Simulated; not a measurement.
A crystal relaxed with r2SCAN has space group F-43m (No. 216) and a = 5.466 Å.

```
atom  site       x       y       z
  Li    4a  0.0000  0.0000  0.0000
  Xx    4d  0.2500  0.2500  0.7500
```

The r2SCAN gap is direct at Γ: 6.71 eV. HSE06 gives a direct gap of 7.39 eV at Γ. Meshes: r2SCAN 8×8×8, HSE06 6×6×6. r2SCAN's ε∞ is 2.4 in all directions.

**Question.** Which element is Xx?
A. F
B. Br
C. H
D. Cl

**Answer.** D. Xx is Cl: zincblende LiCl. Around Li lie 4 Cl at 2.37 Å; around Cl lie 4 Li at 2.37 Å.

All values are calculated for a non-magnetic cell, which may be hypothetical.

The meshes of the hybrids are coarse, so their gaps aren't converged to the digits shown.

Time and hardware: 8 timed runs behind this (inputs of 2 atoms) needed 0.95 to 31 s of wall time each (median 5.4 s), on 2 threads (processor not recorded). The program was a development build.
